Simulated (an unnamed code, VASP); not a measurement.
Be2Te in VASP and in the unnamed code

```xyz
6
Lattice="5.4134 0.0000 0.0000 0.0000 5.4134 0.0000 0.0000 0.0000 3.4868" Properties=species:S:1:pos:R:3 pbc="T T T"
Be    1.6565    1.6565    0.0000
Be    1.0502    4.3632    1.7434
Be    3.7569    3.7569    0.0000
Be    4.3632    1.0502    1.7434
Te    0.0000    0.0000    0.0000
Te    2.7067    2.7067    1.7434
```

Alike in both runs: task relaxation of cell and atoms; functional PBE; k mesh 4 × 4 × 6; occupations gaussian, width 0.1 eV; no spin polarisation.

|  | VASP | unnamed code |
| --- | --- | --- |
| version | VASP 6.6.1 | unnamed code |
| potentials or method | VASP PAW PBE potentials, release 64 (Be, Te) | scalar-relativistic, plane waves, PAW |
| plane-wave cutoff (eV) | 600 | 420 |
| valence electrons in the cell | 20 | 40 |

The unnamed code gave:

* gap on the k mesh at the Fermi level, each at its own relaxed structure (eV): none
* relaxed volume (Å³/atom): 21.41
* relaxed cell length with the largest relative difference (Å): 5.824
* energy change over the relaxation (meV/atom): -199

Which values does VASP return?

gap on the k mesh at the Fermi level, each at its own relaxed structure (eV): none; relaxed volume (Å³/atom): 21.68; relaxed cell length with the largest relative difference (Å): 5.870; energy change over the relaxation (meV/atom): -205.

A gap of «none» marks a metal or a gap that the smearing closes. The two sets of potentials don't hold the same shells in valence.

Caveats: the volume moved by over 15 % (VASP). The runs have no spin-orbit coupling, so splittings on Te are missing.

Cost of the runs:

- unnamed code: 28 s of wall time on 1 thread of an Arm Neoverse V1, started by `dft run input.yaml --threads 1 --pin off --max-ram 2560MiB --backend cpu --events-out ev --progress --plain --runs-dir out`.

Each time is that of a single run on a host shared with other jobs, which can slow it. The unnamed code's time covers its whole relaxation, of 6 steps. The unnamed code was a development build.
